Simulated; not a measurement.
A plane-wave run on SnGe

The input, for the program (plane waves, PAW):

```yaml
crystal:
  lattice:
    - [0.0, 2.952314, 2.952314]
    - [2.952314, 0.0, 2.952314]
    - [2.952314, 2.952314, 0.0]
  atoms:
    - { symbol: Sn, position: [0.0, 0.0, 0.0] }
    - { symbol: Ge, position: [0.25, 0.25, 0.25] }
  symmetry: { tolerance: 0.0003 }
kpoints:
  mp_grid: { grid: [8, 8, 8], shift: [0, 0, 0] }
  band_path:
    path:
      - [0.0, 0.0, 0.0]
      - [-0.5, -0.5, 0.0]
      - [-0.375, -0.375, 0.25]
      - [-0.375, 0.0, 0.375]
      - [0.0, 0.0, 0.0]
      - [0.0, 0.0, 0.5]
      - [-0.5, -0.25, 0.25]
      - [-0.5, -0.5, 0.0]
    npoints: 8
magnetization:
  spin_polarized: false
scf:
  occupations: { method: cold, width: 0.0131 }
  lower_state_search: "off"
  max_iter: 200
hamiltonian:
  pseudopotentials: { kind: paw }
  xc: pbe
basis:
  ecutwfc: 420
  fft_grid_basis: typed
output:
  forces: true
  stress: true
  eigenvalues: true
  bader: true
  populations: true
  elf: true
  write_potential: true
  volumetric_format: npy
  dos:
    e_range: [-12, 8]
    de: 0.05
    projected: { site_lists: { Ge: [Ge], Sn: [Sn] } }
checkpoint:
  read: saved_state
```

The run starts from an earlier solution of this cell. 

Parts of the output:

```
Pseudopotentials: kind: paw
Pseudopotential: Sn, paw, valence charge 14, recommended cutoff 420 eV (normal), Sn.paw
Pseudopotential: Ge, paw, valence charge 14, recommended cutoff 420 eV (normal), Ge.paw
Functional definition: PBE
  exchange = pbe_x(kappa = kappa, mu = beta*pi^2/3)
  correlation = pbe_c(beta = beta)
Crystal: 2 atoms, lattice volume = 51.466 Å³
Basis set: ecut = 420 eV, 965 PW (Γ), exchange–correlation on 60×60×60 points (8 copies of the dense FFT grid, shifted against one another)
Bands: 18, of which v1, the nominal top of the filled ones, is band 14 counted from 1 (13 counted from 0)
Symmetry: 24 space group operations
Space group: F-43m (ITA 216), of the structure as read, at distance tolerance 1.1e-3 Å
k-points: 29 of 512 (time reversal used)
Initial density: read from a saved state, or passed on in memory by an earlier SCF of this step, an earlier step, the calling program or the single point that the run made first
Functional: x = pbe(κ = 0.804, μ = 0.2195), c = pbe(β = 0.0667)
Free energy (F): -10318.8963 eV
F+E_penalty+E_count: -10318.8963 eV  (lagrangian_ev)
Harris-Foulkes:  -10318.8963 eV  (|F-HF|=1.40e-10)
Internal energy: -10318.8963 eV  (E = F + TS)
E sigma→0 (E₀):  -10318.8963 eV
Fermi energy:    9.5386 eV
Smearing:        width narrowed from 0.0131 eV (input) to 9.38e-3 eV after iteration 5, whose occupations did not sum to the number of electrons (Fermi level in a gap)
--- Stress (GPa, compression-positive) ---
       10.0881       0.0000       0.0000
        0.0000      10.0881       0.0000
        0.0000       0.0000      10.0881
  P = ⅓ Tr σ = 10.0881 GPa (100.881 kbar)
--- Löwdin populations: 2 sites ---
  site symbol       q [e]
     0     Sn     13.6511
     1     Ge     14.3004
  spilling = 0.0017 (of n_electrons = 28.0000)
--- Bader charges: 2 sites ---
  site symbol  charge [e]  shift [e]
     0     Sn      0.3572     0.0011
     1     Ge     -0.3572     0.0011
```

Origin: a known structure type with other elements, at an estimated volume, so it need not be a known compound.

Run time: the run behind this (2 atoms in its input) took 15 s of wall time on one thread (processor not recorded). The program was a development build.
